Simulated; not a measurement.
Computed with DFT PBE, scalar-relativistic, plane waves, PAW. All cells share a 420 eV cutoff and Γ-centred k meshes spaced at most about 0.3 Å⁻¹ (about 0.25 or finer for metals, 2π included). Collinear spin in cells that started with moments and kept them past the coarse steps, no spin elsewhere.

Temperature and zero-point effects are left out.

Two relaxed structures of ZrVTe₃:

A. (site moments V 3.6; Te -0.1 (×3) μB)

```cif
data_structure
_symmetry_space_group_name_H-M 'Pm-3m'
_symmetry_Int_Tables_number 221
_cell_length_a 5.5744
_cell_length_b 5.5744
_cell_length_c 5.5744
_cell_angle_alpha 90.000
_cell_angle_beta 90.000
_cell_angle_gamma 90.000
_cell_volume 173.22
loop_
_atom_site_label
_atom_site_type_symbol
_atom_site_symmetry_multiplicity
_atom_site_Wyckoff_symbol
_atom_site_fract_x
_atom_site_fract_y
_atom_site_fract_z
_atom_site_occupancy
Zr1 Zr 1 b 0.50000 0.50000 0.50000 1
V1 V 1 a 0.00000 0.00000 0.00000 1
Te1 Te 3 c 0.00000 0.50000 0.50000 1
```

B. (site moments Zr 1.4; V 1.8; Te -0.1 (×3) μB)

```cif
data_structure
_symmetry_space_group_name_H-M 'Pm-3m'
_symmetry_Int_Tables_number 221
_cell_length_a 5.2125
_cell_length_b 5.2125
_cell_length_c 5.2125
_cell_angle_alpha 90.000
_cell_angle_beta 90.000
_cell_angle_gamma 90.000
_cell_volume 141.63
loop_
_atom_site_label
_atom_site_type_symbol
_atom_site_symmetry_multiplicity
_atom_site_Wyckoff_symbol
_atom_site_fract_x
_atom_site_fract_y
_atom_site_fract_z
_atom_site_occupancy
Zr1 Zr 1 a 0.00000 0.00000 0.00000 1
V1 V 1 b 0.50000 0.50000 0.50000 1
Te1 Te 3 c 0.00000 0.50000 0.50000 1
```

Problem. Which arrangement of the elements on these sites is preferred, and by what margin?

Solution. B is lower, by 48 meV/atom. The two share one framework of sites and differ in which element sits where. A has the cubic perovskite type, space group Pm-3m (No. 221), 34.6 Å³/atom and no gap on its mesh; B has the cubic perovskite type, space group Pm-3m (No. 221), 28.3 Å³/atom and no gap. Counting Te atoms around V and Zr (those within 1.25 times the shortest such distance or 1.15 times the sum of covalent radii; the shortest distance is added where it is long for a bond), A has Zr 6, V 12 from 3.9 Å and B has Zr 12, V 6. The denser one is the lower, and pressure would at first widen the difference. Even the lower one lies +0.30 eV/atom against the reference forms of the elements (uncorrected), so neither is stable at this level. In A, around Zr lie 6 Te at 2.79 Å; around V lie 12 Te at 3.94 Å; around Te lie 2 Zr at 2.79 Å, 4 V at 3.94 Å and 8 Te at 3.94 Å. In B, Zr has 12 Te at 3.69 Å; V has 6 Te at 2.61 Å; around Te lie 2 V at 2.61 Å, 4 Zr at 3.69 Å and 8 Te at 3.69 Å. Both come from invented guesses. A third cell relaxed alike, in P4mm, lies 0.39 eV/atom below the lower of the two.

These runs have no spin–orbit coupling, which can matter for Te. Another magnetic order may lie lower. Cells relaxed within their symmetry can be saddle points.

Cost: 3 of the runs behind this (PBE cell relaxation; inputs of 5 atoms) needed 2.4 to 10 min of wall time each, on one thread of Intel Xeon Platinum 8259CL (Skylake/Cascade Lake). Launch command: `dft run input.yaml --threads 1 --pin off --max-ram 2560MiB --backend cpu --events-out ev --progress --plain --runs-dir out`. The hosts were shared with other jobs. The program was a development build.
